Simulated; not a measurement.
# CdTe: how the settings move a single-point run

How sensitive is a single-point run of CdTe to its settings? A reference run comes first, then five runs with altered input. The cell is built on a prototype (NiAs type) and needn't be the phase found in nature.

Program: an electronic-structure code. Level of theory: reference: DFT, PBE, plane waves, PAW. These are calculated values, not measurements.

3 further runs of the same task are left out: 1 for a known fault of the program, 2 that didn't finish.

**1. The structure to begin with**

Symmetry: P6_3/mmc, No. 194, hexagonal system. The conventional cell has a = 4.315 Å, b = 4.315 Å, c = 7.071 Å, α = 90.00°, β = 90.00°, γ = 120.00°. Around Cd (site symmetry -3m) lie 6 Te at 3.05 Å. Around Te (site symmetry -6m2) lie 6 Cd at 3.05 Å.

As a file:

```cif
data_structure
_symmetry_space_group_name_H-M 'P 1'
_symmetry_Int_Tables_number 1
_cell_length_a 4.3150
_cell_length_b 4.3150
_cell_length_c 7.0705
_cell_angle_alpha 90.000
_cell_angle_beta 90.000
_cell_angle_gamma 120.000
_cell_volume 114.01
loop_
_atom_site_label
_atom_site_type_symbol
_atom_site_fract_x
_atom_site_fract_y
_atom_site_fract_z
_atom_site_occupancy
Cd1 Cd 0.00000 0.00000 0.00000 1
Cd2 Cd 0.00000 0.00000 0.50000 1
Te1 Te 0.33333 0.66667 0.25000 1
Te2 Te 0.66667 0.33333 0.75000 1
```

**2. The reference run**

input.yaml reads:

```yaml
crystal:
  lattice:
    - [4.3149846324, 0.0, 0.0]
    - [-2.1574923162, 3.7368863086, 0.0]
    - [0.0, 0.0, 7.0705358683]
  atoms:
    - { symbol: Cd, position: [0.0, 0.0, 0.0] }
    - { symbol: Cd, position: [0.0, 0.0, 0.5] }
    - { symbol: Te, position: [0.3333333333, 0.6666666667, 0.25] }
    - { symbol: Te, position: [0.6666666667, 0.3333333333, 0.75] }
kpoints:
  mp_grid: { grid: [6, 6, 4] }
hamiltonian:
  xc: pbe
scf:
  occupations: { method: fermi_dirac, width: 0.02 }
  n_extra_bands: 5
output:
  forces: true
  stress: true
  eigenvalues: true
```

Launch:

```console
$ dft run input.yaml --threads 4 --pin off --max-ram 3686MiB --backend cpu --events-out ev --progress --plain --runs-dir out
```

The log of the run, cut to the lines that bear on the results:

```text
Warning: RAYON_NUM_THREADS=4 ignored (pool sized by the plan → 4); use --threads N
scf.n_extra_bands = 5 over 36 filled bands (N_el = 72.0): the run solves 41 bands
[...]
Pseudopotentials: kind: paw
Pseudopotential: Cd, paw, valence charge 20, recommended cutoff 420 eV (normal), Cd.paw
Pseudopotential: Te, paw, valence charge 16, recommended cutoff 420 eV (normal), Te.paw
Functional definition: PBE
[...]
Crystal: 4 atoms, lattice volume = 114.010 Å³
Basis set: ecut = 420 eV, 2237 PW (Γ), exchange–correlation on 60×60×96 points (8 copies of the dense FFT grid, shifted against one another)
Bands: 41, of which v1, the nominal top of the filled ones, is band 36 counted from 1 (35 counted from 0)
Symmetry: 24 space group operations
Space group: P63/mmc (ITA 194), of the structure as read, at distance tolerance 4.8e-5 Å
k-points: 21 of 144
[...]
SCF iter   1: F=—  HF=-30469.849726 eV  |F-HF|=—  |Δ(HF+E_count)|=         —  Δρ=1.75e-3  dr2=5.16e-3  ethr=1.77e-3  ⟨swp⟩=7.0  Hψ=3233  notcnv=0
[...]
SCF iter   6: F=-30469.848797 eV  HF=-30469.848797 eV  |F-HF|=3.14e-8  |Δ(HF+E_count)|=   1.85e-7  Δρ=7.53e-6  dr2=4.08e-8  ethr=1.39e-10  ⟨swp⟩=8.1  Hψ=3360  notcnv=0
[...]
SCF converged after 6 iterations
Free energy (F): -30469.848797 eV
[...]
E sigma→0 (E₀):  -30469.848008 eV
Entropy (-TS):   -0.001579 eV (-0.395 meV/atom)
Fermi energy:    10.145748 eV
[...]
--- Forces (eV/Å), atoms counted from 1 ---
  atom   1  Cd     0.00000000    -0.00000000     0.00000000
  atom   2  Cd     0.00000000    -0.00000000     0.00000000
  atom   3  Te     0.00000000     0.00000000     0.00000000
  atom   4  Te     0.00000000    -0.00000000     0.00000000
[...]
--- Stress (GPa, compression-positive) ---
        1.135583      -0.000000      -0.000000
       -0.000000       1.135583       0.000000
       -0.000000       0.000000       0.984349
  P = ⅓ Tr σ = 1.0852 GPa (10.852 kbar)
--- Band table (eV; the first three rows and the last of 21) ---
[...]
```

Run time: 1.5 s. Hardware: 4 threads of Intel Xeon Platinum 8259CL at 2.50GHz (Skylake/Cascade Lake), shared host; peak memory 0.61 GiB.

**3. Changing settings: dispersion d4**

Edit input.yaml of step 2 so:

```diff
@@ -14,2 +14,3 @@
   xc: pbe
+  dispersion: d4
 scf:
```

Launch:

```console
$ dft run input.yaml --threads 4 --pin off --max-ram 3686MiB --backend cpu --events-out ev --progress --plain --runs-dir out
```

The log of the run, cut to the lines that bear on the results:

```text
Warning: RAYON_NUM_THREADS=4 ignored (pool sized by the plan → 4); use --threads N
scf.n_extra_bands = 5 over 36 filled bands (N_el = 72.0): the run solves 41 bands
[...]
Pseudopotentials: kind: paw
Pseudopotential: Cd, paw, valence charge 20, recommended cutoff 420 eV (normal), Cd.paw
Pseudopotential: Te, paw, valence charge 16, recommended cutoff 420 eV (normal), Te.paw
Functional definition: PBE
[...]
Crystal: 4 atoms, lattice volume = 114.010 Å³
Basis set: ecut = 420 eV, 2237 PW (Γ), exchange–correlation on 60×60×96 points (8 copies of the dense FFT grid, shifted against one another)
Bands: 41, of which v1, the nominal top of the filled ones, is band 36 counted from 1 (35 counted from 0)
Symmetry: 24 space group operations
Space group: P63/mmc (ITA 194), of the structure as read, at distance tolerance 4.8e-5 Å
k-points: 21 of 144
[...]
SCF iter   1: F=—  HF=-30471.586384 eV  |F-HF|=—  |Δ(HF+E_count)|=         —  Δρ=1.75e-3  dr2=5.16e-3  ethr=1.77e-3  ⟨swp⟩=7.0  Hψ=3233  notcnv=0
[...]
SCF iter   6: F=-30471.585455 eV  HF=-30471.585455 eV  |F-HF|=3.14e-8  |Δ(HF+E_count)|=   1.85e-7  Δρ=7.53e-6  dr2=4.08e-8  ethr=1.39e-10  ⟨swp⟩=8.1  Hψ=3360  notcnv=0
[...]
SCF converged after 6 iterations
Free energy (F): -30471.585455 eV
[...]
E sigma→0 (E₀):  -30471.584665 eV
Entropy (-TS):   -0.001579 eV (-0.395 meV/atom)
Fermi energy:    10.145748 eV
[...]
--- Forces (eV/Å), atoms counted from 1 ---
  atom   1  Cd     0.00000000    -0.00000000    -0.00000000
  atom   2  Cd     0.00000000     0.00000000     0.00000000
  atom   3  Te     0.00000000     0.00000000     0.00000000
  atom   4  Te    -0.00000000    -0.00000000     0.00000000
[...]
--- Stress (GPa, compression-positive) ---
       -1.282110      -0.000000      -0.000000
       -0.000000      -1.282110       0.000000
       -0.000000       0.000000      -1.339370
  P = ⅓ Tr σ = -1.3012 GPa (-13.012 kbar)
--- Band table (eV; the first three rows and the last of 21) ---
[...]
```

It took 1.5 s on 4 threads of Intel Xeon Platinum 8259CL at 2.50GHz (Skylake/Cascade Lake), shared host; peak memory 0.61 GiB.

The energy moves by -434.2 meV/atom, nearly all of it the dispersion term itself (-434.2 meV/atom); that offset belongs to the model and is no gain or loss of stability; the pressure goes from 1.1 to -1.3 GPa.

**4. Changing settings: occupations.method cold, occupations.width 0.05**

Edit input.yaml of step 2 so:

```diff
@@ -15,3 +15,3 @@
 scf:
-  occupations: { method: fermi_dirac, width: 0.02 }
+  occupations: { method: cold, width: 0.05 }
   n_extra_bands: 5
```

Launch:

```console
$ dft run input.yaml --threads 4 --pin off --max-ram 3686MiB --backend cpu --events-out ev --progress --plain --runs-dir out
```

The log of the run, cut to the lines that bear on the results:

```text
Warning: RAYON_NUM_THREADS=4 ignored (pool sized by the plan → 4); use --threads N
scf.n_extra_bands = 5 over 36 filled bands (N_el = 72.0): the run solves 41 bands
[...]
Pseudopotentials: kind: paw
Pseudopotential: Cd, paw, valence charge 20, recommended cutoff 420 eV (normal), Cd.paw
Pseudopotential: Te, paw, valence charge 16, recommended cutoff 420 eV (normal), Te.paw
Functional definition: PBE
[...]
Crystal: 4 atoms, lattice volume = 114.010 Å³
Basis set: ecut = 420 eV, 2237 PW (Γ), exchange–correlation on 60×60×96 points (8 copies of the dense FFT grid, shifted against one another)
Bands: 41, of which v1, the nominal top of the filled ones, is band 36 counted from 1 (35 counted from 0)
Symmetry: 24 space group operations
Space group: P63/mmc (ITA 194), of the structure as read, at distance tolerance 4.8e-5 Å
k-points: 21 of 144
[...]
SCF converged after 6 iterations
Stability not checked: this state was not tested for a lower state beside it, because cold or Methfessel-Paxton smearing, or corrected tetrahedra, fill the levels in a way that the test cannot read (fill_not_monotonic; see scf.lower_state_search)
Free energy (F): -30469.847851 eV
[...]
E sigma→0 (E₀):  -30469.847922 eV
Entropy (-TS):   0.000212 eV (0.053 meV/atom)
Fermi energy:    10.141756 eV
[...]
--- Forces (eV/Å), atoms counted from 1 ---
  atom   1  Cd     0.00000000    -0.00000000    -0.00000000
  atom   2  Cd     0.00000000     0.00000000     0.00000000
  atom   3  Te    -0.00000000     0.00000000     0.00000000
  atom   4  Te    -0.00000000    -0.00000000     0.00000000
[...]
--- Stress (GPa, compression-positive) ---
        1.135438      -0.000000      -0.000000
       -0.000000       1.135438       0.000000
       -0.000000       0.000000       1.007032
  P = ⅓ Tr σ = 1.0926 GPa (10.926 kbar)
--- Band table (eV; the first three rows and the last of 21) ---
[...]
```

Run time: 1.7 s. Hardware: 4 threads of Intel Xeon Platinum 8259CL at 2.50GHz (Skylake/Cascade Lake), shared host; peak memory 0.61 GiB.

Changing the smearing leaves the energy as it was (0.0 meV/atom).

**5. Variant: n_extra_bands 24**

Edit input.yaml of step 2 so:

```diff
@@ -16,3 +16,3 @@
   occupations: { method: fermi_dirac, width: 0.02 }
-  n_extra_bands: 5
+  n_extra_bands: 24
 output:
```

Launch:

```console
$ dft run input.yaml --threads 4 --pin off --max-ram 3686MiB --backend cpu --events-out ev --progress --plain --runs-dir out
```

The log of the run, cut to the lines that bear on the results:

```text
Warning: RAYON_NUM_THREADS=4 ignored (pool sized by the plan → 4); use --threads N
scf.n_extra_bands = 24 over 36 filled bands (N_el = 72.0): the run solves 60 bands
[...]
Pseudopotentials: kind: paw
Pseudopotential: Cd, paw, valence charge 20, recommended cutoff 420 eV (normal), Cd.paw
Pseudopotential: Te, paw, valence charge 16, recommended cutoff 420 eV (normal), Te.paw
Functional definition: PBE
[...]
Crystal: 4 atoms, lattice volume = 114.010 Å³
Basis set: ecut = 420 eV, 2237 PW (Γ), exchange–correlation on 60×60×96 points (8 copies of the dense FFT grid, shifted against one another)
Bands: 60, of which v1, the nominal top of the filled ones, is band 36 counted from 1 (35 counted from 0)
Symmetry: 24 space group operations
Space group: P63/mmc (ITA 194), of the structure as read, at distance tolerance 4.8e-5 Å
k-points: 21 of 144
[...]
SCF iter   1: F=—  HF=-30469.850020 eV  |F-HF|=—  |Δ(HF+E_count)|=         —  Δρ=1.76e-3  dr2=5.21e-3  ethr=1.77e-3  ⟨swp⟩=6.0  Hψ=5261  notcnv=0  defer=252
[...]
SCF iter   6: F=-30469.848797 eV  HF=-30469.848797 eV  |F-HF|=7.95e-9  |Δ(HF+E_count)|=   9.86e-8  Δρ=4.67e-6  dr2=1.56e-8  ethr=1.39e-10  ⟨swp⟩=13.7  Hψ=7437  notcnv=0
[...]
SCF converged after 6 iterations
Free energy (F): -30469.848797 eV
[...]
E sigma→0 (E₀):  -30469.848008 eV
Entropy (-TS):   -0.001579 eV (-0.395 meV/atom)
Fermi energy:    10.145754 eV
[...]
--- Forces (eV/Å), atoms counted from 1 ---
  atom   1  Cd     0.00000000    -0.00000000     0.00000000
  atom   2  Cd     0.00000000    -0.00000000     0.00000000
  atom   3  Te    -0.00000000     0.00000000     0.00000000
  atom   4  Te     0.00000000    -0.00000000     0.00000000
[...]
--- Stress (GPa, compression-positive) ---
        1.135544      -0.000000      -0.000000
       -0.000000       1.135544       0.000000
       -0.000000       0.000000       0.984314
  P = ⅓ Tr σ = 1.0851 GPa (10.851 kbar)
--- Band table (eV; the first three rows and the last of 21) ---
[...]
```

Wall time 1.9 s (4 threads of Intel Xeon Platinum 8259CL at 2.50GHz (Skylake/Cascade Lake), shared host); peak memory 0.65 GiB.

Energy and cycle count are those of the reference, so the change (band count) left the result and the number of cycles as they were.

**6. Changed: occupations.method methfessel_paxton, occupations.width 0.2**

Edit input.yaml of step 2 so:

```diff
@@ -15,3 +15,3 @@
 scf:
-  occupations: { method: fermi_dirac, width: 0.02 }
+  occupations: { method: methfessel_paxton, width: 0.2 }
   n_extra_bands: 5
```

Launch:

```console
$ dft run input.yaml --threads 4 --pin off --max-ram 3686MiB --backend cpu --events-out ev --progress --plain --runs-dir out
```

The log of the run, cut to the lines that bear on the results:

```text
Warning: RAYON_NUM_THREADS=4 ignored (pool sized by the plan → 4); use --threads N
scf.n_extra_bands = 5 over 36 filled bands (N_el = 72.0): the run solves 41 bands
[...]
Pseudopotentials: kind: paw
Pseudopotential: Cd, paw, valence charge 20, recommended cutoff 420 eV (normal), Cd.paw
Pseudopotential: Te, paw, valence charge 16, recommended cutoff 420 eV (normal), Te.paw
Functional definition: PBE
[...]
Crystal: 4 atoms, lattice volume = 114.010 Å³
Basis set: ecut = 420 eV, 2237 PW (Γ), exchange–correlation on 60×60×96 points (8 copies of the dense FFT grid, shifted against one another)
Bands: 41, of which v1, the nominal top of the filled ones, is band 36 counted from 1 (35 counted from 0)
Symmetry: 24 space group operations
Space group: P63/mmc (ITA 194), of the structure as read, at distance tolerance 4.8e-5 Å
k-points: 21 of 144
[...]
SCF converged after 6 iterations
Stability not checked: this state was not tested for a lower state beside it, because cold or Methfessel-Paxton smearing, or corrected tetrahedra, fill the levels in a way that the test cannot read (fill_not_monotonic; see scf.lower_state_search)
Free energy (F): -30469.848061 eV
[...]
E sigma→0 (E₀):  -30469.848327 eV
Entropy (-TS):   0.001063 eV (0.266 meV/atom)
Fermi energy:    10.165451 eV
[...]
--- Forces (eV/Å), atoms counted from 1 ---
  atom   1  Cd     0.00000000    -0.00000000    -0.00000000
  atom   2  Cd     0.00000000     0.00000000     0.00000000
  atom   3  Te     0.00000000     0.00000000     0.00000000
  atom   4  Te     0.00000000    -0.00000000     0.00000000
[...]
--- Stress (GPa, compression-positive) ---
        1.097134      -0.000000      -0.000000
        0.000000       1.097134       0.000000
       -0.000000       0.000000       0.993027
  P = ⅓ Tr σ = 1.0624 GPa (10.624 kbar)
--- Band table (eV; the first three rows and the last of 21) ---
[...]
```

It took 1.5 s on 4 threads of Intel Xeon Platinum 8259CL at 2.50GHz (Skylake/Cascade Lake), shared host; peak memory 0.61 GiB.

Changing the smearing leaves the energy as it was (-0.1 meV/atom).

**7. Variant: occupations.method tetrahedron, width left out**

Edit input.yaml of step 2 so:

```diff
@@ -15,3 +15,3 @@
 scf:
-  occupations: { method: fermi_dirac, width: 0.02 }
+  occupations: { method: tetrahedron }
   n_extra_bands: 5
```

Launch:

```console
$ dft run input.yaml --threads 4 --pin off --max-ram 3686MiB --backend cpu --events-out ev --progress --plain --runs-dir out
```

The log of the run, cut to the lines that bear on the results:

```text
Warning: output.forces, output.stress, relax.cell or npt_langevin: where a Kohn–Sham band that disperses or a degenerate level is filled in part under the method tetrahedron, the forces or the stress that this run publishes need not agree with its energy (scf.occupations.method in the [...]
Warning: RAYON_NUM_THREADS=4 ignored (pool sized by the plan → 4); use --threads N
scf.n_extra_bands = 5 over 36 filled bands (N_el = 72.0): the run solves 41 bands
[...]
Pseudopotentials: kind: paw
Pseudopotential: Cd, paw, valence charge 20, recommended cutoff 420 eV (normal), Cd.paw
Pseudopotential: Te, paw, valence charge 16, recommended cutoff 420 eV (normal), Te.paw
Functional definition: PBE
[...]
Crystal: 4 atoms, lattice volume = 114.010 Å³
Basis set: ecut = 420 eV, 2237 PW (Γ), exchange–correlation on 60×60×96 points (8 copies of the dense FFT grid, shifted against one another)
Bands: 41, of which v1, the nominal top of the filled ones, is band 36 counted from 1 (35 counted from 0)
Symmetry: 24 space group operations
[...]
SCF iter   7: F=-30469.849704 eV  HF=-30469.849704 eV  |F-HF|=4.58e-8  |Δ(HF+E_count)|=   5.65e-8  Δρ=5.27e-6  dr2=4.64e-8  ethr=1.39e-10  ⟨swp⟩=6.5  Hψ=3206  notcnv=0
[...]
SCF converged after 7 iterations
Stability not checked: this state was not tested for a lower state beside it, because cold or Methfessel-Paxton smearing, or corrected tetrahedra, fill the levels in a way that the test cannot read (fill_not_monotonic; see scf.lower_state_search)
Free energy (F): -30469.849704 eV
[...]
E sigma→0 (E₀):  -30469.849704 eV
Entropy (-TS):   -0.000366 eV (-0.092 meV/atom)
Fermi energy:    10.074188 eV
[...]
--- Forces (eV/Å), atoms counted from 1 ---
  atom   1  Cd     0.00000000    -0.00000000     0.00000000
  atom   2  Cd     0.00000000    -0.00000000     0.00000000
  atom   3  Te    -0.00000000     0.00000000     0.00000000
  atom   4  Te     0.00000000    -0.00000000     0.00000000
[...]
--- Stress (GPa, compression-positive) ---
        1.035935      -0.000000      -0.000000
        0.000000       1.035935       0.000000
       -0.000000       0.000000       0.971794
  P = ⅓ Tr σ = 1.0146 GPa (10.146 kbar)
--- Band table (eV; the first three rows and the last of 21) ---
[...]
```

Wall time 1.6 s (4 threads of Intel Xeon Platinum 8259CL at 2.50GHz (Skylake/Cascade Lake), shared host); peak memory 0.59 GiB.

Changing the smearing hardly moves the energy: -0.4 meV/atom. Cost: 7 SCF cycles against 6.

**8. Comparison**

```
                                                           run     ending                                     energy change  pressure (GPa)  gap (eV)  force (eV/Å)  cycles   time
                                                     reference  converged                                                 0             1.1      0.00          0.00       6  1.5 s
                                              1: dispersion d4  converged  -434.2 meV/atom (offset of the dispersion model)            -1.3      0.00          0.00       6  1.5 s
            2: occupations.method cold, occupations.width 0.05  converged                                0.0 meV/atom (σ→0)             1.1      0.00          0.00       6  1.7 s
                                           3: n_extra_bands 24  converged                                      0.0 meV/atom             1.1      0.00          0.00       6  1.9 s
4: occupations.method methfessel_paxton, occupations.width 0.2  converged                               -0.1 meV/atom (σ→0)             1.1      0.00          0.00       6  1.5 s
             5: occupations.method tetrahedron, width left out  converged                               -0.4 meV/atom (σ→0)             1.0      0.00          0.00       7  1.6 s
```

Residual by cycle in the longest SCF loop of each run; runs are numbered as in the table. The quantity is the density residual dr2, in eV.

```
cycle  reference    run 1    run 2    run 3   run 4    run 5
    1    0.00516  0.00516  0.00517  0.00521  0.0051  0.00548
    2     2.8e-4   2.8e-4   2.1e-4   3.2e-4  4.7e-4  0.00241
    3     9.0e-6   9.0e-6   1.0e-5   1.2e-5  3.8e-5   1.6e-4
    4     4.1e-6   4.1e-6   3.0e-6   4.6e-6  3.2e-6   3.2e-5
    5     6.0e-7   6.0e-7   3.3e-7   3.9e-7  1.8e-7   2.0e-6
    6     4.1e-8   4.1e-8   2.9e-8   1.6e-8  4.6e-9   4.0e-7
    7          -        -        -        -       -   4.6e-8
```

What this shows: The pressure spans -1.3 to 1.1 GPa over the reference and the converged variants. Semilocal functionals close small gaps, so the missing gap need not be the real solid's.
